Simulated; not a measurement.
A relaxed cell of CoSi6Ni2 is given with its symmetry left out. The cell was found from a structure generator's guess, not taken from experiment.

All numbers below come from an electronic-structure code, DFT PBE, scalar-relativistic, plane waves, PAW. Cutoff 420 eV, Γ-centred mesh, Gaussian smearing, no spin polarisation.

```
CELL_PARAMETERS angstrom
-1.91000 1.91000 8.09058
1.91000 -1.91000 8.09058
1.91000 1.91000 -8.09058
ATOMIC_POSITIONS crystal
Co 0.00000 0.00000 0.00000
Si 0.75000 0.25000 0.50000
Si 0.41857 0.91857 0.50000
Si 0.08143 0.58143 0.50000
Si 0.91857 0.41857 0.50000
Si 0.58143 0.08143 0.50000
Si 0.25000 0.75000 0.50000
Ni 0.66759 0.66759 0.00000
Ni 0.33241 0.33241 0.00000
```

Energies over the elements count from the elements' standard structures at the same level, with no fitted energy shifts.

Problem. What space group does it have?

Solution. I4/mmm (No. 139). Conventional cell: a = 3.820 Å, c = 16.181 Å. Co has 8 Si at 2.32 Å; Si on a site of symmetry -4m2 has 4 Ni at 2.33 Å and 6 Si at 2.70–2.73 Å; Si on a site of symmetry 2mm has 2 Co at 2.32 Å, 2 Ni at 2.36 Å and 6 Si at 2.64–2.73 Å; Ni has 8 Si at 2.33–2.36 Å.

Problem. How far does it lie from the elements in energy?

Solution. −0.42 eV/atom. Whether it is stable depends on the other phases of the system, which aren't compared here.

Problem. Is it a metal?

Solution. Yes, bands cross the Fermi level on the 14×14×14 mesh.

The last run used a 14×14×14 mesh for its 9-atom cell and Gaussian smearing of 0.10 eV. Trial moments died out on the coarse mesh, so the last step has no spin; another magnetic start might hold. A later test with randomly moved atoms came back to the same energy, though modes that don't fit the test's cell weren't probed.

Wall time of the runs with 9 atoms in the input, where recorded: PBE single point, 16 s; PBE cell relaxation (2 runs), 59 s to 1.8 min each. They ran on 4 threads of Intel Xeon at 2.7 GHz. Launch command: `dft run input.yaml --threads 4 --pin off --max-ram 8192MiB --backend cpu --events-out ev --progress --plain --runs-dir out`. The times give a sense of scale, and aren't a controlled comparison. The hosts were shared, and the program was a development build.
